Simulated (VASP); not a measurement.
Wanted: the native input for a VASP 6.6.1 run.

```yaml
Task: single point
Functional: PBE
Potentials_or_basis: VASP PAW PBE potentials, release 64 (Pd)
Cutoff: 520 eV
k_mesh: 19 × 19 × 4
Occupations: methfessel-paxton, width 0.1 eV
Spin: no spin polarisation
Dipole_correction: no
Further_INCAR_settings: ALGO = Normal; EDIFF = 1e-06
```

The structure of Pd (an interface model) lies in POSCAR:

```
Pd                                      
1.0
    2.7849541900      0.0000000000      0.0000000000
   -1.3924771500      2.4118411400      0.0000000000
    0.0000000000      0.0000000000     25.0804102723
  Pd            
    11
Direct
     0.0000000000000000    0.0000000000000000    0.0004520398767542
     0.3333330000000032    0.6666669999999968    0.0916869839580407
     0.6666669999999968    0.3333330000000032    0.1822872192779979
     0.0000000000000000    0.0000000000000000    0.2730124936961729
     0.3333330000000032    0.6666669999999968    0.3637347366433137
     0.6666669999999968    0.3333330000000032    0.4545454399999969
     0.0000000000000000    0.0000000000000000    0.5453561333566862
     0.3333330000000032    0.6666669999999968    0.6360783763038272
     0.6666669999999968    0.3333330000000032    0.7268036507220019
     0.0000000000000000    0.0000000000000000    0.8174038860419591
     0.3333330000000032    0.6666669999999968    0.9086388301232459
```

The cell was built by a generator and needn't be a form met in nature.

One way to write it, as run:

INCAR

```
PREC = Accurate ; ENCUT = 520
EDIFF = 1E-6 ; ISMEAR = 1
SIGMA = 0.1 ; LREAL = False
LASPH = True ; NELM = 100
ALGO = Normal ; ISIF = 2
LWAVE = False ; LCHARG = True
GGA = PE ; LVHAR = True
KPAR = 8
```

KPOINTS

```
Automatic mesh
0
Gamma
  19 19 4
```

Potentials or basis: VASP PAW PBE potentials, release 64 (Pd).

Command:

```bash
$ cat potpaw_PBE.64/Pd/POTCAR > POTCAR
$ mpirun -np 8 vasp_std > vasp.out
```

It gave:

The pressure is -0.1 GPa, the largest force is 0.009 eV/Å and the band gap on the k mesh is none (metal or under the smearing width).

Wall time 6 min on 8 MPI ranks on AMD EPYC 9R45 96-Core Processor (Zen 5) (shared host), peak memory 1.1 GiB a rank.
